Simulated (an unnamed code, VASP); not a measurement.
Hg: VASP beside the unnamed code

Contents of INCAR:

```
SYSTEM = Hg
PREC = Accurate ; ENCUT = 600
EDIFF = 1E-7 ; ISMEAR = -1
SIGMA = 0.05 ; LREAL = .False.
LASPH = .True. ; NELM = 100
ALGO = Normal ; ISIF = 3
LWAVE = .False. ; LCHARG = .False.
GGA = PE ; IBRION = 2
NSW = 100 ; EDIFFG = -0.005
```

The input KPOINTS:

```
Automatic mesh
0
Gamma
  16 16 16
  0 0 0
```

POSCAR

```
Hg
1.0
   -1.8042072221      1.8042072221      1.8042072221
    1.8042072221     -1.8042072221      1.8042072221
    1.8042072221      1.8042072221     -1.8042072221
Hg
1
Direct
    0.0000000000      0.0000000000      0.0000000000
```

Input for the unnamed code:

```yaml
crystal:
  lattice:
    - [-1.8042072221, 1.8042072221, 1.8042072221]
    - [1.8042072221, -1.8042072221, 1.8042072221]
    - [1.8042072221, 1.8042072221, -1.8042072221]
  atoms:
    - { symbol: Hg, position: [0.0, 0.0, 0.0] }
kpoints:
  mp_grid: { grid: [16, 16, 16] }
scf:
  occupations: { method: fermi_dirac, width: 0.05 }
hamiltonian:
  xc: pbe
  pseudopotentials: { kind: paw }
output:
  forces: true
  stress: true
relax:
  f_tol: 0.005
  max_steps: 80
  cell: {}
```

Alike in both runs: task relaxation of cell and atoms; functional PBE; k mesh 16 × 16 × 16; occupations fermi-dirac, width 0.05 eV; no spin polarisation.

|  | VASP | unnamed code |
| --- | --- | --- |
| version | VASP 6.6.1 | unnamed code |
| potentials or method | VASP PAW PBE potentials, release 64 (Hg) | PAW with the unnamed code's default frozen-core files, scalar-relativistic |
| plane-wave cutoff (eV) | 600 | 420 |
| valence electrons in the cell | 12 | 20 |

VASP gave:

* relaxed volume (Å³/atom): 29.83
* relaxed cell length with the largest relative difference (Å): 3.384
* energy change over the relaxation (meV/atom): -77

**Question.** Which values does the unnamed code return?

**Answer.** Relaxed volume (Å³/atom): 29.47; relaxed cell length with the largest relative difference (Å): 3.370; energy change over the relaxation (meV/atom): -69.

The two sets of potentials don't hold the same shells in valence.

Caveats: the volume moved by over 15 % (VASP). Spin-orbit coupling is left out, which matters for the levels of Hg.
